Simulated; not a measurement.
**Relaxing zirconium (fcc)**

Level of theory: DFT, r2SCAN, plane waves (500 eV) with PAW, scalar-relativistic. The PAW files were generated under PBE, with cores re-solved for the functional.

k-point mesh 12×12×12, Fermi-Dirac smearing 0.05 eV, starting moments 1.00 μB. Cell and atoms relax.

Starting structure:

```yaml
crystal:
  lattice:
    - [0.00000, 2.26633, 2.26633]
    - [2.26633, 0.00000, 2.26633]
    - [2.26633, 2.26633, 0.00000]
  atoms:
    - { symbol: Zr, position: [0.00000, 0.00000, 0.00000] }
```

Task: The pressure at the start is -0.1 GPa. By how much does the volume change?

Result: From 23.28 to 23.24 Å³ per atom, -0.2 %. The final cell has a = 4.530 Å.

Task: How much energy does the relaxation gain?

Result: 0.0 meV per atom.

Task: Which magnetic state does it end in?

Result: non-magnetic.

Run time: a run of the r2SCAN relaxation behind this needed 15 s (wall time) on 2 threads of Arm Neoverse V1, with a peak memory of 0.39 GiB. The host was shared with other jobs. The program was a development build.
